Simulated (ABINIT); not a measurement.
# CuO (P4_2/mmc) in ABINIT: convergence with k mesh

Aim: find how far k mesh must go before the results for CuO settle, at RPBE. This setting moves, with any that are tied to it; all else stays.

Program: ABINIT 10.8.3 (patched build). These are calculated values, not measurements. Logs are shortened: lines on timing, memory, paths and dates and some standing lists are left out, and cuts for length are marked. The log counts tension as positive stress, the text compression.

## Step 1: The crystal as given

It takes space group P4_2/mmc (No. 131, tetragonal). Conventional cell: a = 3.422 Å, b = 3.422 Å, c = 4.260 Å, α = 90.00°, β = 90.00°, γ = 90.00°. Cu (site symmetry mmm) is surrounded by 4 O at 2.02 Å. O (site symmetry -4m2) is surrounded by 4 Cu at 2.02 Å and 2 O at 2.13 Å.

Measurements of this composition are mostly on another form, of space group No. 15.

## Step 2: With k mesh 2 × 2 × 1

run.abi

```
# Pseudopotentials
pp_dirpath "./"
pseudos "Cu.GGA_PBE-JTH.xml, O.GGA_PBE-JTH.xml"

# Structure
acell 6.4667391178 6.4667391178 8.0511053617
rprim
     1.0000000000     0.0000000000     0.0000000000
     0.0000000000     1.0000000000     0.0000000000
     0.0000000000     0.0000000000     1.0000000000
ntypat 2
znucl 29 8
natom 4
typat 1 1 2 2
xred
     0.0000000000     0.5000000000     0.0000000000
     0.5000000000     0.0000000000     0.5000000000
     0.0000000000     0.0000000000     0.2500000000
     0.0000000000     0.0000000000     0.7500000000

# Plane-wave basis
ecut 26.0
pawecutdg 48.0
pawxcdev 0

# k points
kptopt 1
ngkpt 2 2 1
nshiftk 1
shiftk 0.0 0.0 0.0

# Exchange and correlation
ixc 15

# Bands and occupations
nband 30
occopt 7
tsmear 0.00367493

# SCF cycle
nstep 100
tolvrs 1.0e-9

# Output
iomode 3
prtwf 0
prtden 0
prteig 0
prtebands 0
enunit 1
```

Potentials or basis: JTH PAW PBE v2.0.

Launch:

```
$ mpirun --bind-to none -np 3 abinit run.abi > log 2>&1
```

run.abo:

```text
.Version 10.8.3 of ABINIT
 Symmetries : space group P4_2/m m c (#131); Bravais tP (primitive tetrag.)
================================================================================
 Values of the parameters that define the memory need of the present run
     intxc =       0    ionmov =       0      iscf =      17    lmnmax =      18
     lnmax =       6     mgfft =      40  mpssoang =       3    mqgrid =    3001
     natom =       4  nloc_mem =       2    nspden =       1   nspinor =       1
    nsppol =       1      nsym =      16    n1xccc =       1    ntypat =       2
    occopt =       7   xclevel =       2
       mpw =        1066          nfft =       36000          nkpt =           3
Pmy_natom=         2
 PAW method is used; the additional fine FFT grid is defined by:
   mgfftf=        54    nfftf =    109350
================================================================================
================================================================================

--------------------------------------------------------------------------------
------------- Echo of variables that govern the present computation ------------
--------------------------------------------------------------------------------
 -outvars: echo values of preprocessed input variables --------
            acell      6.4667391178E+00  6.4667391178E+00  8.0511053617E+00 Bohr
              amu      6.35460000E+01  1.59994000E+01
             ecut      2.60000000E+01 Hartree
           enunit           1
              ixc          15
         kptrlatt        2    0    0      0    2    0      0    0    1
          kptrlen      8.05110536E+00
            natom           4
            nband          30
            ngfft          30      30      40
          ngfftdg          45      45      54
             nkpt           3
            nstep         100
             nsym          16
           ntypat           2
           occopt           7
        pawecutdg      4.80000000E+01 Hartree
         pawxcdev           0
           prtden           0
        prtebands           0
           prteig           0
            prtwf           0
          spgroup         131
           tolvrs      1.00000000E-09
           tsmear      3.67493000E-03 Hartree
            typat      1  1  2  2
           useylm           1
           xangst      0.0000000000E+00  1.7110254838E+00  0.0000000000E+00
                       1.7110254838E+00  0.0000000000E+00  2.1302307386E+00
                       0.0000000000E+00  0.0000000000E+00  1.0651153693E+00
                       0.0000000000E+00  0.0000000000E+00  3.1953461078E+00
            xcart      0.0000000000E+00  3.2333695589E+00  0.0000000000E+00
                       3.2333695589E+00  0.0000000000E+00  4.0255526808E+00
                       0.0000000000E+00  0.0000000000E+00  2.0127763404E+00
                       0.0000000000E+00  0.0000000000E+00  6.0383290213E+00
             xred      0.0000000000E+00  5.0000000000E-01  0.0000000000E+00
                       5.0000000000E-01  0.0000000000E+00  5.0000000000E-01
                       0.0000000000E+00  0.0000000000E+00  2.5000000000E-01
                       0.0000000000E+00  0.0000000000E+00  7.5000000000E-01
            znucl       29.00000    8.00000

================================================================================

 chkinp: Checking input parameters for consistency.

================================================================================
== DATASET  1 ==================================================================

--- !DatasetInfo
iteration_state: {dtset: 1, }
dimensions: {natom: 4, nkpt: 3, mband: 30, nsppol: 1, nspinor: 1, nspden: 1, mpw: 1066, }
cutoff_energies: {ecut:  26.0, pawecutdg:  48.0, }
electrons: {nelect:   5.00000000E+01, charge:   0.00000000E+00, occopt:   7.00000000E+00, tsmear:   3.67493000E-03, }
meta: {optdriver: 0, ionmov: 0, optcell: 0, iscf: 17, paral_kgb: 0, }
...

 Exchange-correlation functional for the present dataset will be:
  GGA: RPBE functional - ixc=15
  Hammer, L. B. Hansen, and J. K. Norskov, PRB 59, 7413 (1999)
[... 114 lines left out ...]

 ----iterations are completed or convergence reached----

 Mean square residual over all n,k,spin=   11.241E-09; max=  10.117E-07
 reduced coordinates (array xred) for    4 atoms
       0.000000000000      0.500000000000      0.000000000000
       0.500000000000      0.000000000000      0.500000000000
       0.000000000000      0.000000000000      0.250000000000
       0.000000000000      0.000000000000      0.750000000000
 rms dE/dt=  1.1522E-29; max dE/dt=  1.2622E-29; dE/dt below (all hartree)
    1       0.000000000000      0.000000000000      0.000000000000
    2       0.000000000000      0.000000000000      0.000000000000
    3       0.000000000000      0.000000000000     -0.000000000000
    4       0.000000000000      0.000000000000      0.000000000000

 cartesian coordinates (angstrom) at end:
    1      0.00000000000000     1.71102548383659     0.00000000000000
    2      1.71102548383659     0.00000000000000     2.13023073855012
    3      0.00000000000000     0.00000000000000     1.06511536927506
    4      0.00000000000000     0.00000000000000     3.19534610782519

 cartesian forces (hartree/bohr) at end:
    1     -0.00000000000000    -0.00000000000000    -0.00000000000000
    2     -0.00000000000000    -0.00000000000000    -0.00000000000000
    3     -0.00000000000000    -0.00000000000000     0.00000000000000
    4     -0.00000000000000    -0.00000000000000    -0.00000000000000
 frms,max,avg= 1.3576741E-30 3.9192676E-30   0.000E+00  0.000E+00  0.000E+00 h/b

 cartesian forces (eV/Angstrom) at end:
    1     -0.00000000000000    -0.00000000000000    -0.00000000000000
    2     -0.00000000000000    -0.00000000000000    -0.00000000000000
    3     -0.00000000000000    -0.00000000000000     0.00000000000000
    4     -0.00000000000000    -0.00000000000000    -0.00000000000000
 frms,max,avg= 6.9814410E-29 2.0153684E-28   0.000E+00  0.000E+00  0.000E+00 e/A
 length scales=  6.466739117800  6.466739117800  8.051105361700 bohr
              =  3.422050967673  3.422050967673  4.260461477100 angstroms
 Fermi (or HOMO) energy (eV) =   4.89430   Average Vxc (eV)= -10.06868
 Eigenvalues (   eV  ) for nkpt=   3  k points:
 kpt#   1, nband= 30, wtk=  0.25000, kpt=  0.0000  0.0000  0.0000 (reduced coord)
-108.15117 -108.15070  -65.60326  -65.59838  -65.56764  -65.56764  -65.22453  -65.22453
 -16.13286  -13.36832   -3.85983   -0.98679   -0.98679   -0.59993   -0.59993    0.73572
   1.65473    1.96977    2.04107    2.19803    2.19803    2.29778    3.14669    4.37829
   4.84422    4.95450    4.95450   10.30853   11.47284   13.88482
 prteigrs : prtvol=0 or 1, do not print more k-points.

--- !EnergyTerms
iteration_state     : {dtset: 1, }
comment             : Components of total free energy in Hartree
kinetic             :  3.68838187087474E+01
hartree             :  1.20235068001202E+02
xc                  : -1.12333042280575E+01
Ewald energy        : -2.27065573876272E+02
psp_core            :  1.24161284787046E+01
local_psp           : -2.97281004036875E+02
PAW spherical_terms : -6.18089576003733E+01
internal            : -4.27853824552924E+02
'-kT*entropy'       : -2.66301298904436E-03
total_energy        : -4.27856487565913E+02
total_energy_eV     : -1.16425681410048E+04
...

--- !EnergyTermsDC
iteration_state     : {dtset: 1, }
comment             : '"Double-counting" decomposition of free energy'
band_energy         : -4.56973930168837E+01
Ewald energy        : -2.27065573876272E+02
psp_core            :  1.24161284787046E+01
xc_dc               : -1.16970679601835E+02
PAW spherical_terms : -5.05363024678071E+01
internal            : -4.27853820484094E+02
'-kT*entropy'       : -2.66301298904436E-03
total_energy_dc     : -4.27856483497083E+02
total_energy_dc_eV  : -1.16425680302863E+04
...

--- !EnergyTermsWithPAWCore
iteration_state     : {dtset: 1, }
comment             : 'Components of total free energy, including PAW core contributions'
Total energy        : -3.46085173807353E+03
Total energy DC     : -3.46085173400469E+03
Total energy (eV)   : -9.41745733847934E+04
Total energy DC (eV): -9.41745732740748E+04
...

 Cartesian components of stress tensor (hartree/bohr^3)
  sigma(1 1)= -3.42626739E-07  sigma(3 2)=  0.00000000E+00
  sigma(2 2)= -3.42626739E-07  sigma(3 1)=  0.00000000E+00
  sigma(3 3)= -6.18238297E-04  sigma(2 1)=  0.00000000E+00

-Cartesian components of stress tensor (GPa)         [Pressure=  6.0698E+00 GPa]
- sigma(1 1)= -1.00804267E-02  sigma(3 2)=  0.00000000E+00
- sigma(2 2)= -1.00804267E-02  sigma(3 1)=  0.00000000E+00
- sigma(3 3)= -1.81891987E+01  sigma(2 1)=  0.00000000E+00

== END DATASET(S) ==============================================================
================================================================================

 -outvars: echo values of variables after computation  --------
            acell      6.4667391178E+00  6.4667391178E+00  8.0511053617E+00 Bohr
           etotal     -4.2785648350E+02
            fcart     -0.0000000000E+00 -0.0000000000E+00 -7.8385351554E-31
                      -0.0000000000E+00 -0.0000000000E+00 -7.8385351554E-31
                      -0.0000000000E+00 -0.0000000000E+00  3.9192675777E-30
                      -0.0000000000E+00 -0.0000000000E+00 -2.3515605466E-30
           strten     -3.4262673859E-07 -3.4262673858E-07 -6.1823829744E-04
                       0.0000000000E+00  0.0000000000E+00  0.0000000000E+00
           xangst      0.0000000000E+00  1.7110254838E+00  0.0000000000E+00
                       1.7110254838E+00  0.0000000000E+00  2.1302307386E+00
                       0.0000000000E+00  0.0000000000E+00  1.0651153693E+00
                       0.0000000000E+00  0.0000000000E+00  3.1953461078E+00
             xred      0.0000000000E+00  5.0000000000E-01  0.0000000000E+00
                       5.0000000000E-01  0.0000000000E+00  5.0000000000E-01
                       0.0000000000E+00  0.0000000000E+00  2.5000000000E-01
                       0.0000000000E+00  0.0000000000E+00  7.5000000000E-01
 Calculation completed.
```

Run time: 7.5 s. Hardware: 3 MPI ranks of Arm Neoverse V1, shared host; peak memory 0.3 GiB.

Results:

```
Free energy                                           : -11642.5680 eV
Pressure                                              : 6.1 GPa
Valence electrons inside the program's atomic spheres : Cu 17.28; O 4.46
```

## Step 3: With k mesh 2 × 2 × 2

Edit run.abi of step 2 so:

```diff
@@ -27,3 +27,3 @@
 kptopt 1
-ngkpt 2 2 1
+ngkpt 2 2 2
 nshiftk 1
```

Potentials or basis: JTH PAW PBE v2.0.

Launch:

```
$ mpirun --bind-to none -np 4 abinit run.abi > log 2>&1
```

Run time: 7.4 s. Hardware: 4 MPI ranks of Arm Neoverse V1, shared host; peak memory 0.36 GiB.

It converged, with:

| Quantity | Value |
| --- | --- |
| Free energy | -11643.5020 eV |
| Pressure | 2.3 GPa |
| Band gap on the k mesh | none (metal or under the smearing width) |
| Valence electrons inside the program's atomic spheres | Cu 17.27; O 4.46 |

## Step 4: With k mesh 4 × 4 × 3

Edit run.abi of step 3 so:

```diff
@@ -27,3 +27,3 @@
 kptopt 1
-ngkpt 2 2 2
+ngkpt 4 4 3
 nshiftk 1
```

Launch:

```
$ mpirun --bind-to none -np 4 abinit run.abi > log 2>&1
```

It took 12 s on 4 MPI ranks of Arm Neoverse V1, shared host; peak memory 0.4 GiB.

The run converged. Its results:

```yaml
Free_energy: -11643.5691 eV
Pressure: 1.0 GPa
Band_gap_on_the_k_mesh: none (metal or under the smearing width)
Valence_electrons_inside_the_program's_atomic_spheres: Cu 17.26; O 4.46
```

## Step 5: With k mesh 5 × 5 × 4

Edit run.abi of step 4 so:

```diff
@@ -27,3 +27,3 @@
 kptopt 1
-ngkpt 4 4 3
+ngkpt 5 5 4
 nshiftk 1
```

Launch:

```
$ mpirun --bind-to none -np 4 abinit run.abi > log 2>&1
```

Run time: 20 s. Hardware: 4 MPI ranks of Arm Neoverse V1, shared host; peak memory 0.4 GiB.

It converged, with:

- Free energy: -11643.5333 eV
- Pressure: 0.9 GPa
- Band gap on the k mesh: none (metal or under the smearing width)
- Valence electrons inside the program's atomic spheres: Cu 17.26; O 4.46

## Step 6: With k mesh 6 × 6 × 4

Edit run.abi of step 5 so:

```diff
@@ -27,3 +27,3 @@
 kptopt 1
-ngkpt 5 5 4
+ngkpt 6 6 4
 nshiftk 1
```

Potentials or basis: JTH PAW PBE v2.0.

Launch:

```
$ mpirun --bind-to none -np 4 abinit run.abi > log 2>&1
```

Run time: 26 s. Hardware: 4 MPI ranks of Arm Neoverse V1, shared host; peak memory 0.4 GiB.

It converged, with:

```yaml
Free_energy: -11643.5070 eV
Pressure: 1.0 GPa
Band_gap_on_the_k_mesh: none (metal or under the smearing width)
Valence_electrons_inside_the_program's_atomic_spheres: Cu 17.26; O 4.46
```

## Step 7: With k mesh 7 × 7 × 5

Edit run.abi of step 6 so:

```diff
@@ -27,3 +27,3 @@
 kptopt 1
-ngkpt 6 6 4
+ngkpt 7 7 5
 nshiftk 1
```

Launch:

```
$ mpirun --bind-to none -np 4 abinit run.abi > log 2>&1
```

Wall time 29 s (4 MPI ranks of Arm Neoverse V1, shared host); peak memory 0.44 GiB.

The run converged. Its results:

```
Free energy                                           : -11643.5385 eV
Pressure                                              : 1.0 GPa
Band gap on the k mesh                                : none (metal or under the smearing width)
Valence electrons inside the program's atomic spheres : Cu 17.26; O 4.46
```

## Step 8: With k mesh 8 × 8 × 6

Edit run.abi of step 7 so:

```diff
@@ -27,3 +27,3 @@
 kptopt 1
-ngkpt 7 7 5
+ngkpt 8 8 6
 nshiftk 1
```

Launch:

```
$ mpirun --bind-to none -np 4 abinit run.abi > log 2>&1
```

Wall time 48 s (4 MPI ranks of Arm Neoverse V1, shared host); peak memory 0.48 GiB.

Results (log left out):

* Free energy: -11643.5421 eV
* Pressure: 1.0 GPa
* Band gap on the k mesh: none (metal or under the smearing width)
* Valence electrons inside the program's atomic spheres: Cu 17.26; O 4.46

## Step 9: With k mesh 10 × 10 × 8

Edit run.abi of step 8 so:

```diff
@@ -27,3 +27,3 @@
 kptopt 1
-ngkpt 8 8 6
+ngkpt 10 10 8
 nshiftk 1
```

Potentials or basis: JTH PAW PBE v2.0.

Launch:

```
$ mpirun --bind-to none -np 4 abinit run.abi > log 2>&1
```

Wall time 83 s (4 MPI ranks of Arm Neoverse V1, shared host); peak memory 0.56 GiB.

The run converged. Its results:

| Quantity | Value |
| --- | --- |
| Free energy | -11643.5507 eV |
| Pressure | 0.9 GPa |
| Band gap on the k mesh | none (metal or under the smearing width) |
| Valence electrons inside the program's atomic spheres | Cu 17.26; O 4.46 |

## Step 10: With k mesh 12 × 12 × 9

Edit run.abi of step 9 so:

```diff
@@ -27,3 +27,3 @@
 kptopt 1
-ngkpt 10 10 8
+ngkpt 12 12 9
 nshiftk 1
```

Launch:

```
$ mpirun --bind-to none -np 4 abinit run.abi > log 2>&1
```

Wall time 1.9 min (4 MPI ranks of Arm Neoverse V1, shared host); peak memory 0.6 GiB.

Results (log left out):

- Free energy: -11643.5432 eV
- Pressure: 1.0 GPa
- Band gap on the k mesh: none (metal or under the smearing width)
- Valence electrons inside the program's atomic spheres: Cu 17.26; O 4.46

## Step 11: Summary

| k mesh | energy less the tightest run, at zero smearing (meV/atom) | pressure (GPa) | SCF cycles | CPU time (s) |
| --- | --- | --- | --- | --- |
| 2 × 2 × 1 | 251.47 | 6.07 | 18 | 22 |
| 2 × 2 × 2 | 12.52 | 2.30 | 18 | 29 |
| 4 × 4 × 3 | -6.42 | 0.97 | 15 | 47 |
| 5 × 5 × 4 | 2.16 | 0.95 | 18 | 78 |
| 6 × 6 × 4 | 9.00 | 1.03 | 17 | 100 |
| 7 × 7 × 5 | 1.54 | 0.96 | 18 | 120 |
| 8 × 8 × 6 | 0.44 | 0.99 | 17 | 190 |
| 10 × 10 × 8 | -2.52 | 0.94 | 17 | 330 |
| 12 × 12 × 9 | 0.00 | 0.99 | 18 | 450 |

Against the tightest run, the pressure stays within 0.1 GPa from 4 × 4 × 3 on. Not settled before the last step: the energy (to 1 meV/atom). Meshes of other sizes hit other points, so gaps and Fermi surfaces needn't settle smoothly. The tightest run that finished is the yardstick and may itself not be fully converged.

Caveats: the PAW data sets were made with another functional, which shifts forces and pressure a little; the run has no spin polarisation; semilocal functionals often make such compounds metallic where correlation or magnetic order opens a gap, which also shifts bond lengths.
